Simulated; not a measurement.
Computed with DFT PBE, scalar-relativistic, plane waves, PAW. All cells share a 420 eV cutoff and Γ-centred k meshes spaced at most about 0.3 Å⁻¹ (about 0.25 or finer for metals, 2π included). No spin polarisation in the final relaxations.

These are static total energies at zero pressure.

Two relaxed structures of SnGe₂:

A.

Space group Fd-3m:1 (No. 227). a = 8.125 Å, b = 8.125 Å, c = 8.125 Å, α = 90.00°, β = 90.00°, γ = 90.00°
```json
{"atom": "Sn", "site": "8b", "symmetry": "-43m", "x": "0.0000", "y": "0.0000", "z": "0.5000"}
{"atom": "Ge", "site": "16c", "symmetry": ".-3m", "x": "0.1250", "y": "0.1250", "z": "0.1250"}
```

B.

Space group I4/mmm (No. 139). a = 5.199 Å, b = 5.199 Å, c = 5.714 Å, α = 90.00°, β = 90.00°, γ = 90.00°
```tsv
atom	site	symmetry	x	y	z
Sn	2a	4/mmm	0.0000	0.0000	0.0000
Ge	4d	-4m2	0.0000	0.5000	0.2500
```

Question: Which is lower in energy, and by how much?

Answer: A is lower, by 71 meV/atom. A has the cubic Laves (C15) type, space group Fd-3m (No. 227), 22.4 Å³/atom and no gap on its mesh; B has space group I4/mmm (No. 139), 25.7 Å³/atom and no gap. Counting Ge atoms around Sn (those within 1.25 times the shortest such distance or 1.15 times the sum of covalent radii, 1.27 where that leaves under three; the shortest distance is added where it exceeds 1.18 times the sum of covalent radii), A has Sn 12 from 3.4 Å and B has Sn 8. The denser one is the lower, and pressure would at first widen the difference. Even the lower one lies +0.26 eV/atom against the reference forms of the elements (uncorrected), so neither is stable at this level. In A, around Sn lie 12 Ge at 3.37 Å and 4 Sn at 3.52 Å; Ge is surrounded by 6 Ge at 2.87 Å and 6 Sn at 3.37 Å. In B, Sn is surrounded by 8 Ge at 2.97 Å; Ge has 2 Ge at 2.86 Å, 4 Sn at 2.97 Å and 4 Ge at 3.68 Å. Both come from invented guesses. A third cell relaxed alike, in P4/mmm, lies 16 meV/atom below the lower of the two.

Cells relaxed within their symmetry can be saddle points.

Both structures force group 14 elements into metallic packings that give up the directional, tetrahedral sp³ bonds of their diamond-type forms. Sn and Ge also differ little in electronegativity, so charge transfer offers scant compensation. This probably explains why even A lies 0.26 eV/atom above the elements, in keeping with the known Ge–Sn system, which has a eutectic and no stable intermediate compound.

A's advantage over B does not come from shorter contacts between unlike atoms, since Sn–Ge is 3.37 Å in A but 2.97 Å in B. What A has instead is a connected Ge network, with six Ge neighbours per Ge where B has two at almost the same distance. This suggests that multicentre Ge–Ge bonding and efficient packing outweigh the closer Sn–Ge contacts, though all these distances are long for normal covalent bonds.

The ordering of A and B does not make the Laves type the preferred structure, as the P4/mmm cell is lower still. Nor does it bear on diamond-type Ge–Sn alloys, known as metastable films, which keep the tetrahedral bonding lost here.

Time and hardware: 3 of the runs behind this (PBE cell relaxation; inputs of 3 to 6 atoms) took 77 s to 6.8 min of wall time each, on one thread of Intel Xeon at 2.5 GHz (Skylake/Cascade Lake). Launch command: `dft run input.yaml --threads 1 --pin off --max-ram 2560MiB --backend cpu --events-out ev --progress --plain --runs-dir out`. The hosts were shared, so the times are rough. The program was a development build.
